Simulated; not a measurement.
The calculation used an electronic-structure code, DFT PBE, scalar-relativistic, plane waves, PAW. All cells share a 420 eV cutoff and Γ-centred k meshes spaced about 0.3 Å⁻¹ or finer (0.25 for metals, 2π included). Collinear spin where magnetic atoms keep a moment.

Temperature and zero-point effects are left out.

Two forms of Na₂V₂Te₃ were relaxed alike.

A. (ferromagnetic moments up to 2.5 μB)

```yaml
crystal:
  lattice:
    - [5.20614, 0.00000, 0.00000]
    - [0.00000, 5.20614, 0.00000]
    - [0.00000, 0.00000, 7.83854]
  atoms:
    - { symbol: Na, position: [0.00000, 0.00000, 0.25232] }
    - { symbol: Na, position: [0.00000, 0.00000, 0.74768] }
    - { symbol: V, position: [0.50000, 0.50000, 0.66672] }
    - { symbol: V, position: [0.50000, 0.50000, 0.33328] }
    - { symbol: Te, position: [0.50000, 0.00000, 0.50000] }
    - { symbol: Te, position: [0.00000, 0.50000, 0.50000] }
    - { symbol: Te, position: [0.50000, 0.50000, 0.00000] }
```

B. (no moments)

```yaml
crystal:
  lattice:
    - [5.46264, 0.00000, 0.00000]
    - [-2.73132, 4.73079, 0.00000]
    - [0.00000, 0.00000, 7.31664]
  atoms:
    - { symbol: Na, position: [0.33333, 0.66667, 0.00000] }
    - { symbol: Na, position: [0.66667, 0.33333, 0.00000] }
    - { symbol: V, position: [0.00000, 0.00000, 0.38403] }
    - { symbol: V, position: [0.00000, 0.00000, 0.61597] }
    - { symbol: Te, position: [0.33333, 0.66667, 0.50000] }
    - { symbol: Te, position: [0.66667, 0.33333, 0.50000] }
    - { symbol: Te, position: [0.00000, 0.00000, 0.00000] }
```

Problem. Which would you expect to be lower, and how large is the difference?

Solution. A is lower, by 49 meV/atom. A has space group P4/mmm (No. 123), 30.4 Å³/atom and no gap on its mesh; B has space group P6/mmm (No. 191), 27.0 Å³/atom and no gap. Counting Te atoms around Na and V (those within 1.25 times the shortest such distance or 1.15 times the sum of covalent radii; a plus sign parts nearer from farther groups), A has Na 4, V 1+4 and B has Na 3+2, V 1+6. Their magnetic states differ too, which can make part of the margin. The lower one is the more open, so pressure narrows the difference. In A, around Na lie 4 Te at 3.25 Å, 4 V at 3.74 Å, 2 Na at 3.88–3.96 Å and 4 Te at 4.18 Å; V is surrounded by 1 Te at 2.61 Å, 1 V at 2.61 Å, 4 Te at 2.91 Å and 4 Na at 3.74 Å; around Te on a site of symmetry mmm lie 4 V at 2.91 Å, 4 Na at 3.25 Å and 4 Te at 3.68 Å; 1 more site not described. In B, around Na lie 3 Te at 3.15 Å, 3 Na at 3.15 Å and 2 Te at 3.66 Å; around V lie 1 V at 1.70 Å, 1 Te at 2.81 Å and 6 Te at 3.27 Å; around Te on a site of symmetry -6m2 lie 3 Te at 3.15 Å, 6 V at 3.27 Å and 2 Na at 3.66 Å; 1 more site not described. Both come from trial cells of a structure search, whose lowest cell (P-3m1, 29.1 Å³/atom) lies 45 meV/atom below the lower of the two.

Spin–orbit coupling, which can matter for Te, is left out. The zero gap of P6/mmm may come from the functional, which often closes small gaps, or the cell may be a true semimetal. Another magnetic order may lie lower. Trial moments fell under 0.15 μB along the way in P6/mmm; another start might hold them. Cells relaxed within their symmetry can be saddle points. Some structure types and database cells were kept out of the candidates from the start, so a known form may be missing.

Time and hardware: 4 of the runs behind this (PBE cell relaxation; inputs of 7 atoms) took 58 s to 11 min of wall time each, on one thread of Arm Neoverse V1. Launch command: `dft run input.yaml --threads 1 --pin off --max-ram 2560MiB --backend cpu --events-out ev --progress --plain --runs-dir out`. The hosts were shared with other jobs. The program was a development build.
